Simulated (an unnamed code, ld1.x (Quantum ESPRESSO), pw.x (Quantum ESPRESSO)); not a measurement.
# What a changed setting does to a pw.x run (sc Pt)

Potential: norm-conserving Troullier–Martins (Kleinman–Bylander form), ld1.x (Quantum ESPRESSO) 7.5, PBE; core [Xe] 4f14, reference 5d9 6s1 6p0; waves: 6s (bound): rc 2.16 bohr; 6p (bound, empty): rc 2.80 bohr; 5d (bound): rc 2.10 bohr; 5f channel at -0.2 Ry: rc 2.90 bohr; local part: all-electron potential smoothed inside 1.95 bohr (lloc = -2); core correction: Bessel-smoothed model core inside 2.00 bohr.

The reference run (k-mesh 12³, cutoffs 60/240 Ry, Fermi–Dirac 0.01 Ry, mixing_beta 0.4, conv_thr 1e-9, no spin) gives -2.22 GPa at 18.193 Å³/atom, where all-electron LAPW gives -0.80 GPa. This run, with its own iteration cap, changes conv_thr to 1.0, a wrong or extreme entry chosen on purpose.

```
&control
  calculation='scf', prefix='x', pseudo_dir='./', outdir='./tmp', tstress=.true., disk_io='none'
/
&system
  ibrav=0, nat=1, ntyp=1, ecutwfc=60, ecutrho=240, nbnd=12,
  occupations='smearing', smearing='fd', degauss=0.01
/
&electrons
  conv_thr=1, mixing_beta=0.4, electron_maxstep=70
/
ATOMIC_SPECIES
Pt 1.0 Pt.UPF
CELL_PARAMETERS angstrom
  2.63007484 0.00000000 0.00000000
  0.00000000 2.63007484 0.00000000
  0.00000000 0.00000000 2.63007484
ATOMIC_POSITIONS crystal
Pt 0.0000 0.0000 0.0000
K_POINTS automatic
12 12 12 0 0 0
```

```bash
pw.x < Pt.scf.in > Pt.scf.out
```

Problem. How does the run end?

Solution. It converges in 1 iterations; the free energy moves by +561.2 meV/atom and the pressure by -110.53 GPa. The result is not a property of the crystal.

```
Message from routine setup:
     using ibrav=0 with symmetry is DISCOURAGED, use correct ibrav instead
     lattice parameter (alat)  =       4.9701  a.u.
     unit-cell volume          =     122.7724 (a.u.)^3
     number of electrons       =        10.00
     number of Kohn-Sham states=           12
     kinetic-energy cutoff     =      60.0000  Ry
     charge density cutoff     =     240.0000  Ry
     scf convergence threshold =      1.0E+00
     Exchange-correlation= PBE
     number of k points=    84  Fermi-Dirac smearing, width (Ry)=  0.0100
     iteration #  1     ecut=    60.00 Ry     beta= 0.40
     the Fermi energy is    14.4066 ev
!    total energy              =     -60.09384722 Ry
     estimated scf accuracy    <       0.09131396 Ry
     smearing contrib. (-TS)   =      -0.00600302 Ry
     The total energy is F=E-TS. E is the sum of the following terms:
     one-electron contribution =       9.64000279 Ry
     hartree contribution      =       5.23374408 Ry
     xc contribution           =     -17.87450198 Ry
     ewald contribution        =     -57.08708909 Ry
     convergence has been achieved in   1 iterations
          total   stress  (Ry/bohr**3)                   (kbar)     P=    -1127.47
     Message from routine punch:
     Nothing written, as per user request (disk_io='none')
```

The run took about 3.1 s on one core of a shared host (Neoverse-V1, 32 threads, 247 GiB, load 27).
